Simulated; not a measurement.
LaScN₂ as one 8-atom ordering (Pmc2_1) on the wurtzite lattice at its r2SCAN geometry, run in a plane-wave code at 2 levels of theory. All values are calculated for a non-magnetic cell, which may be hypothetical.

The HSE06 input:
```yaml
crystal:
  lattice:
    - [3.8276346552, 0.0, 0.0]
    - [0.0, 6.6203957675, 0.0]
    - [0.0, 0.0, 5.6259488849]
  atoms:
    - { symbol: Sc, position: [0.0, 0.3398386209, 0.010720443] }
    - { symbol: La, position: [0.5, 0.8160165933, 0.0237491695] }
    - { symbol: La, position: [0.5, 0.1839834067, 0.5237491695] }
    - { symbol: Sc, position: [0.0, 0.6601613791, 0.510720443] }
    - { symbol: "N", position: [0.0, 0.3655314972, 0.6433564361] }
    - { symbol: "N", position: [0.5, 0.8107707187, 0.5721739514] }
    - { symbol: "N", position: [0.5, 0.1892292813, 0.0721739514] }
    - { symbol: "N", position: [0.0, 0.6344685028, 0.1433564361] }
kpoints:
  mp_grid: { grid: [4, 2, 4] }
  band_path:
    path:
      - [0.0, 0.0, 0.0]
      - [0.5, 0.0, 0.0]
      - [0.5, 0.5, 0.0]
      - [0.0, 0.5, 0.0]
      - [0.0, 0.0, 0.5]
      - [0.5, 0.0, 0.5]
      - [0.5, 0.5, 0.5]
      - [0.0, 0.5, 0.5]
      - [0.4375, -0.5, 0.0]
    npoints: 1
hamiltonian:
  xc: hse06
scf:
  occupations: { method: fixed }
  n_extra_bands: 6
output:
  forces: true
  stress: true
  eigenvalues: true
```

Main results, then, where recorded, the levels near the gap in eV from the Fermi energy (columns number the bands from 0), one row a point of the path (Γ, X, S, Y, Z, U, R, T, S–Y (0.13)):
```
Crystal: 8 atoms, lattice volume = 142.564 Å³
Symmetry: 4 space group operations
Space group: Pmc21 (ITA 26)
```
```
Basis set: ecut = 420 eV, 2785 PW (Γ)
k-points: 18 of 32 (time reversal used)
SCF 1 stopped early in 4 iterations: F = -18319.451460 eV  dr2 = 1.13e-4
Exchange kernel: α = 0.2500, screened, ω = 0.2079 Å⁻¹, Wigner–Seitz truncation, v(0) = 1027.2289 eV·Å³, q-mesh 4×2×4
SCF 2 stopped early in 8 iterations: F = -18328.687684 eV  dr2 = 5.47e-6
hybrid outer 1: dexx = +7.002e-2 eV, tail = 1.47e-4 eV
SCF 3 converged in 7 iterations: F = -18328.686308 eV  dr2 = 1.74e-9
hybrid outer 2: dexx = +5.171e-6 eV, tail = 5.64e-8 eV, Δε = 4.89e-3 eV, ΔF = 8.30e-3 eV/Å
Free energy (F): -18328.686309 eV
Fermi energy:    8.954341 eV
--- Forces (eV/Å), atoms counted from 1 ---
  atom   1  Sc      0.00000      0.04643    -0.07339
  atom   2  La      0.00000    -0.03046      0.02586
  atom   3  La      0.00000      0.03046      0.02586
  atom   4  Sc      0.00000    -0.04643    -0.07339
  atom   5  N       0.00000    -0.06079    -0.03278
  atom   6  N       0.00000      0.06232      0.08012
  atom   7  N       0.00000    -0.06232      0.08012
  atom   8  N       0.00000      0.06079    -0.03278
--- Stress (GPa, compression-positive) ---
       -0.908901       0.000000       0.000000
        0.000000      -0.815601       0.000000
        0.000000       0.000000      -0.989492
  P = ⅓ Tr σ = -0.9047 GPa (-9.047 kbar)
```
```tsv
band_29	band_30	band_31	band_32	band_33	band_34
-0.938	-0.934	-0.657	2.395	2.868	4.304
-0.644	-0.636	-0.602	2.685	2.825	3.525
-0.766	-0.644	0.000	2.314	3.677	3.760
-1.380	-0.942	-0.762	2.873	3.075	3.933
-1.428	-1.245	-1.245	3.657	3.657	4.707
-1.194	-0.866	-0.866	3.508	3.508	4.096
-1.113	-0.283	-0.283	3.650	3.650	4.600
-1.592	-1.565	-1.565	3.746	3.746	5.119
-0.803	-0.643	-0.043	2.314	3.482	3.732
```

The HSE06 gap is direct at S: 2.31 eV.

PBE0. Against the first input these blocks differ (the band path and keys that only write files left aside):
```yaml
hamiltonian:
  xc: pbe0
```

```
Basis set: ecut = 420 eV, 2785 PW (Γ)
k-points: 18 of 32 (time reversal used)
SCF 1 stopped early in 4 iterations: F = -18319.450238 eV  dr2 = 1.15e-4
SCF 2 stopped early in 8 iterations: F = -18327.205921 eV  dr2 = 1.16e-5
hybrid outer 1: dexx = +9.638e-2 eV, tail = 1.92e-4 eV
SCF 3 converged in 8 iterations: F = -18327.205117 eV  dr2 = 5.79e-10
hybrid outer 2: dexx = +1.296e-5 eV, tail = 1.12e-7 eV, Δε = 6.93e-3 eV, ΔF = 8.18e-3 eV/Å
SCF 4 converged in 2 iterations: F = -18327.205118 eV  dr2 = 8.08e-10
hybrid outer 3: dexx = +3.807e-9 eV, tail = 1.73e-9 eV, Δε = 1.04e-4 eV, ΔF = 1.34e-4 eV/Å
Free energy (F): -18327.205118 eV
Fermi energy:    8.592805 eV
--- Forces (eV/Å), atoms counted from 1 ---
  atom   1  Sc      0.00000      0.05208    -0.07750
  atom   2  La      0.00000    -0.03426      0.02950
  atom   3  La      0.00000      0.03426      0.02950
  atom   4  Sc      0.00000    -0.05208    -0.07750
  atom   5  N       0.00000    -0.05032    -0.02748
  atom   6  N       0.00000      0.05514      0.07544
  atom   7  N       0.00000    -0.05514      0.07544
  atom   8  N       0.00000      0.05032    -0.02748
--- Stress (GPa, compression-positive) ---
       -0.849844       0.000000       0.000000
        0.000000      -0.767216       0.000000
        0.000000       0.000000      -0.965458
  P = ⅓ Tr σ = -0.8608 GPa (-8.608 kbar)
```
```tsv
band_29	band_30	band_31	band_32	band_33	band_34
-0.958	-0.949	-0.670	3.084	3.576	5.046
-0.652	-0.648	-0.611	3.398	3.536	4.244
-0.777	-0.660	0.000	3.019	4.405	4.476
-1.406	-0.953	-0.781	3.582	3.794	4.655
-1.458	-1.267	-1.267	4.371	4.371	5.435
-1.213	-0.883	-0.883	4.225	4.225	4.819
-1.131	-0.292	-0.292	4.368	4.368	5.338
-1.620	-1.592	-1.592	4.464	4.464	5.860
-0.815	-0.659	-0.043	3.018	4.197	4.458
```

PBE0 gives an indirect gap of 3.018 eV, from S to S–Y (0.13 of the way from S); the least direct gap is 3.019 eV at S. Least and direct gap differ so little that the kind isn't settled. The mean pressure at these positions is -0.9 GPa, compression counted positive. (The program warns that its thresholds are loose for a hybrid's stress.)

Totals of different functionals can't be compared.

Spin-orbit coupling is left out.

The meshes of the hybrids are coarse, so their gaps aren't converged to the digits shown.

Wall-clock times with 8 atoms in the input: PBE band structure, 23 s; r2SCAN relaxation, 1.7 min; PBE relaxation, 1.9 min; PBE0 single point, 2.7 min; HSE06 single point, 2.9 min. They ran on 4 threads of Arm Neoverse V1. Launch command: `dft run input.yaml --threads 4 --pin off --max-ram 6451MiB --backend cpu --events-out ev --progress --plain --runs-dir out`. This isn't a like-for-like benchmark. The hosts were shared, and the program was a development build.
